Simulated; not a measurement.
# Ti, simple cubic: geometry optimisation

Method: DFT, revPBE, plane waves (420 eV) with PAW, scalar-relativistic. The PAW files were generated under PBE, with cores re-solved for the functional.

k-point mesh 12×12×12, Fermi-Dirac smearing 0.1 eV, no spin polarisation. Cell and atoms relax.

Starting structure:

```
Ti
1.0
     2.67171    0.00000    0.00000
     0.00000    2.67171    0.00000
     0.00000    0.00000    2.67171
Ti
1
Direct
  0.00000 0.00000 0.00000
```

Q: What cell does the relaxation end in?

A: Pm-3m with a = 2.669 Å; 19.00 Å³ per atom against 19.07 at the start (-0.4 %).

Q: How much energy does the relaxation gain?

A: 0.0 meV per atom.

Path of the relaxation (the plane waves are chosen anew near the end, which can shift the energy a little):

```json
{"step": "0", "E − E(final) (meV/atom)": "0.05", "V (Å³/atom)": "19.071", "P (GPa)": "-0.25", "max force (eV/Å)": "0.000"}
{"step": "1", "E − E(final) (meV/atom)": "-0.01", "V (Å³/atom)": "19.003", "P (GPa)": "0.01", "max force (eV/Å)": "0.000"}
{"step": "2", "E − E(final) (meV/atom)": "0.00", "V (Å³/atom)": "19.003", "P (GPa)": "0.01", "max force (eV/Å)": "0.000"}
```

Cost: the revPBE relaxation behind this took 1.8 s on 2 threads (processor not recorded). The program was a development build.
